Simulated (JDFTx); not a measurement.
CrN:

```
CELL_PARAMETERS angstrom
2.50869 0.00000 0.00000
0.00000 2.50869 0.00000
0.00000 0.00000 2.50869
ATOMIC_POSITIONS crystal
Cr 0.50000 0.50000 0.50000
N 0.00000 0.00000 0.00000
```

The cell was built by a generator and needn't be a form met in nature.

| Quantity | Value |
| --- | --- |
| Program | JDFTx 1.7.0 (patched build) |
| Task | single point |
| Functional | PBE |
| Potentials or basis | PseudoDojo-SR-PBE-0.5-standard with smoothed tails |
| Cutoff | 1279 eV |
| Density cutoff | 10231 eV |
| k mesh | 11 × 11 × 11 |
| Occupations | fermi-dirac, width 0.05 eV |
| Spin | collinear spin, ferromagnetic start |
| Starting moments | [3.0, 0.0] μB |

On this cell: pressure 1.4 GPa; largest force zero by symmetry; net moment 0.97 μB per cell; site moments Cr +1.15; N -0.19 μB; band gap on the k mesh none (metal or under the smearing width).

The same run follows on a disturbed copy (atoms moved at random, drawn with an rms of 0.05 Å):

```xyz
2
Lattice="2.5087 0.0000 0.0000 0.0000 2.5087 0.0000 0.0000 0.0000 2.5087" Properties=species:S:1:pos:R:3 pbc="T T T"
Cr    1.2522    1.2593    1.2466
N     0.0333    0.0138    0.0035
```

**Question.** What changes?

**Answer.** The energy (extrapolated to zero smearing) moves by -0.1 meV/atom; pressure 1.5 GPa; largest force 0.007 eV/Å; net moment 0.96 μB per cell; site moments Cr +1.14; N -0.19 μB; band gap on the k mesh none (metal or under the smearing width).

Forces on the atoms (eV/Å):
```
Cr  -0.007 -0.001 -0.002
N    0.007  0.002  0.002
```

Stress tensor (GPa, compression positive):
```
1.66 0.14 0.17
0.14 1.43 0.04
0.17 0.04 1.44
```

Caveats: a cell with one magnetic atom can't hold antiferromagnetic order, which such compounds often take; the empty levels aren't tightly converged (some runs).

Of two timed runs behind this (PBE single point; inputs of 2 atoms), the shorter took 57 s of wall time and the longer 10 min, on one thread of Intel Xeon 6975P-C (Granite Rapids). Launch command: `jdftx -c 1 -i CrN.in -o CrN.out`. The hosts were shared, so the times are rough.
